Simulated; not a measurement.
## CdTe, settings compared

Input:

```yaml
crystal:
  lattice:
    - [-4.134501, 4.134501, 3.608666]
    - [4.134501, -4.134501, 3.608666]
    - [4.134501, 4.134501, -3.608666]
  atoms:
    - { symbol: Cd, position: [0.25, 0.25, 0.0] }
    - { symbol: Cd, position: [0.75, 0.75, 0.0] }
    - { symbol: Cd, position: [0.75, 0.25, 0.5] }
    - { symbol: Cd, position: [0.25, 0.75, 0.5] }
    - { symbol: Te, position: [0.679, 0.179, 0.858] }
    - { symbol: Te, position: [0.179, 0.321, 0.5] }
    - { symbol: Te, position: [0.321, 0.821, 0.142] }
    - { symbol: Te, position: [0.821, 0.679, 0.5] }
  symmetry: { tolerance: 0.0003 }
kpoints:
  mp_grid: { grid: [4, 4, 4], shift: [0, 0, 0] }
magnetization:
  spin_polarized: false
scf:
  occupations: { method: fermi_dirac }
hamiltonian:
  pseudopotentials: { kind: paw }
  xc: r2scan
basis:
  ecutwfc: 500
output:
  forces: true
  stress: true
  eigenvalues: true
```

The command:

```bash
dft run input.yaml --threads 1 --pin off --max-ram 2560MiB --backend cpu --events-out ev --progress --plain --runs-dir out
```

Origin of the cell: a known structure type with other elements, at an estimated volume, so it need not be a known compound.

The smearing width isn't typed, so it takes its default of 0.1 eV.

Output of this run (shortened):

```
SCF iter   1: F=—  HF=-61052.795106 eV  Δρ=7.49e-3  dr2=3.00e-1  dr2_τ=4.83e-2  defer=28
SCF iter   2: F=—  HF=-61052.793776 eV  Δρ=4.52e-3  dr2=1.20e-1  dr2_τ=3.20e-3  defer=82
SCF iter   3: F=—  HF=-61052.781739 eV  Δρ=1.01e-3  dr2=1.05e-2  dr2_τ=8.38e-5  defer=82
SCF iter   4: F=—  HF=-61052.780507 eV  Δρ=5.03e-4  dr2=1.06e-3  dr2_τ=3.50e-5  defer=82
SCF iter   5: F=—  HF=-61052.780744 eV  Δρ=1.59e-4  dr2=1.86e-4  dr2_τ=1.70e-6  defer=82
SCF iter   6: F=—  HF=-61052.780766 eV  Δρ=6.76e-5  dr2=3.61e-5  dr2_τ=3.64e-7  defer=82
SCF iter   7: F=—  HF=-61052.780675 eV  Δρ=2.14e-5  dr2=1.95e-6  dr2_τ=2.59e-8  defer=83
SCF iter   8: F=—  HF=-61052.780676 eV  Δρ=1.21e-5  dr2=2.57e-7  dr2_τ=1.52e-8  defer=83
SCF iter   9: F=-61052.780676 eV  HF=-61052.780676 eV  Δρ=2.90e-6  dr2=3.66e-8  dr2_τ=5.88e-10
SCF 1 converged in 9 iterations: F = -61052.780676 eV  dr2 = 3.66e-8
SCF converged after 9 iterations
Free energy (F): -61052.780676 eV
Harris-Foulkes:  -61052.780676 eV  (|F-HF|=8.66e-10)
Internal energy: -61052.686632 eV  (E = F + TS)
E sigma→0 (E₀):  -61052.733654 eV
Entropy (-TS):   -0.094044 eV (-11.755 meV/atom)
Fermi energy:    8.719183 eV
--- Per-component energies (eV) ---
  E_band       = -3118.514718
  E_kinetic    = 2739.638562
  E_local      = -19517.849497  (includes V_loc(G=0)·N_el)
  E_nonlocal   = -1102.548084
  E_hartree    = 9952.715169
  E_xc         = -1130.504459
  E_vxc        = -1424.775696  (∫ρ·V_xc dr)
  E_paw        = -35172.212145  (= ΣΔE_a)
  E_vpaw       = -3814.615396  (= ΣTr[D̂ρ^β])
  E_aug_tail   = -0.000128  (compensation charges beyond the density's cutoff)
  E_vtau       = 96.207216  (kinetic-family band-sum trace: ∫τ·v_τ [+ j·A + Jᵃ·Aᵃ] dr)
  E_ewald      = -16820.806389
  E_core_change = -1.119661  (= ΣΔE_core)
  E_smearing   = -0.094044  (= −TS)
  Σ components = -61052.780676   (vs F -61052.780676, Δ=0.00e0)
--- Forces (eV/Å), atoms counted from 1 ---
  atom   1  Cd     0.000000     0.000000     0.000000
[… 2 lines left out …]
  atom   4  Cd    -0.000000     0.000000     0.000000
  atom   5  Te     0.759944     0.759944     0.000000
  atom   6  Te    -0.759944     0.759944     0.000000
  atom   7  Te    -0.759944    -0.759944     0.000000
  atom   8  Te     0.759944    -0.759944     0.000000
  max |Σ_I F_I| component: 2.22e-16 eV/Å
--- Stress (GPa, compression-positive) ---
       -1.122722       0.000000       0.000000
        0.000000      -1.122722      -0.000000
        0.000000       0.000000       0.964125
  P = ⅓ Tr σ = -0.4271 GPa (-4.271 kbar)
```

The same input was run again with these changes:

1. `scf.eigensolver.kind` default → davidson; `basis.precision` default → f64; `basis.xc_grid` default → 2
2. `scf.occupations.method` fermi_dirac → methfessel_paxton; `scf.occupations.width` default → 0.005
3. `accuracy` default → low; `scf.lower_state_search` default → "off"
4. `hamiltonian.xc` r2scan → pbe96; `scf.max_iter` default → 60

```json
{"run": "base", "end": "converged", "SCF iterations": "9", "P (GPa)": "-0.43", "max force component (eV/Å)": "0.760", "moment (μB)": "–", "ΔE(σ→0) (meV/atom)": "0"}
{"run": "1", "end": "converged", "SCF iterations": "9", "P (GPa)": "-0.43", "max force component (eV/Å)": "0.760", "moment (μB)": "–", "ΔE(σ→0) (meV/atom)": "0.00"}
{"run": "2", "end": "converged", "SCF iterations": "7", "P (GPa)": "-0.50", "max force component (eV/Å)": "0.757", "moment (μB)": "–", "ΔE(σ→0) (meV/atom)": "-1.37"}
{"run": "3", "end": "converged", "SCF iterations": "9", "P (GPa)": "-0.43", "max force component (eV/Å)": "0.760", "moment (μB)": "–", "ΔE(σ→0) (meV/atom)": "0.00"}
{"run": "4", "end": "input refused", "SCF iterations": "0", "P (GPa)": "–", "max force component (eV/Å)": "–", "moment (μB)": "–", "ΔE(σ→0) (meV/atom)": "–"}
```

Energies are compared only where functional, datasets, charge and starting cell are the same.

Caveats of the base run: no spin-orbit coupling, though heavy elements are present.

The base run took 31 s on 1 thread of Arm Neoverse V2, with other jobs on the host, peak memory 1.3 GiB, from the program's own first density.
